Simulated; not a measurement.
The cell is Mg₃ZnTe₄ as one 8-atom ordering (I4/mmm) on the rocksalt lattice; cell and atoms were relaxed with r2SCAN. The symmetry is I4/mmm (No. 139, tetragonal); conventional cell a = 5.902 Å, c = 11.798 Å, 25.69 Å³ an atom. Mg is surrounded by 6 Te at 2.95 Å; Te is surrounded by 4 Mg at 2.95 Å and 2 Zn at 2.95 Å; Mg is surrounded by 6 Te at 2.95–3.03 Å; Te is surrounded by 1 Zn at 2.87 Å and 5 Mg at 2.95–3.03 Å; Zn is surrounded by 6 Te at 2.87–2.95 Å.

The questions ask for values computed with an electronic-structure code on this geometry. Simulation only: non-magnetic, and no claim that this is the phase found in nature.

(1) Is there a gap with PBE, and of what kind?

(2) How does the gap change from PBE to PBE+SOC (6×6×6)?

(3) What does r2SCAN give for the gap (6×6×6 mesh)?

(4) What do these levels agree on?

Results:

(1) PBE gives no gap: the lowest nominally empty band dips 0.67 eV below the top of the last filled one (its bottom at M, the top at Γ–X (0.50 of the way from Γ)), so the cell is a metal or semimetal at this level.

(2) With PBE+SOC the bands overlap by 0.85 eV (counted from 1, band 106 peaks at Γ and band 107 bottoms out at M): no gap.

(3) r2SCAN gives no gap: the lowest nominally empty band dips 0.34 eV below the top of the last filled one (its bottom at M, the top at Γ–X (0.50 of the way from Γ)), so the cell is a metal or semimetal at this level.

(4) No level opens a gap, but no hybrid is among them, and semilocal functionals can close a real gap.

Only the levels marked +SOC include spin-orbit coupling.

Where an edge lies off the special points, it is a point of the mesh or the k point where a search put PBE's edge or least direct gap, reused for the other functionals, whose own edges may lie a little apart.

Time and hardware: 5 timed runs behind this (inputs of 8 atoms) took 13 to 70 s of wall time each (median 22 s), on 2 threads of AMD EPYC 7R13 (Zen 3), plus one NVIDIA H100 GPU for one of the runs. Of these: PBE band structure, 20 s on 2 threads; r2SCAN single point, 22 s on 2 threads; PBE relaxation, 45 s on 2 threads; r2SCAN relaxation, 70 s on 2 threads. The times give a sense of scale, and aren't a controlled comparison. The hosts were shared, and the program was a development build.
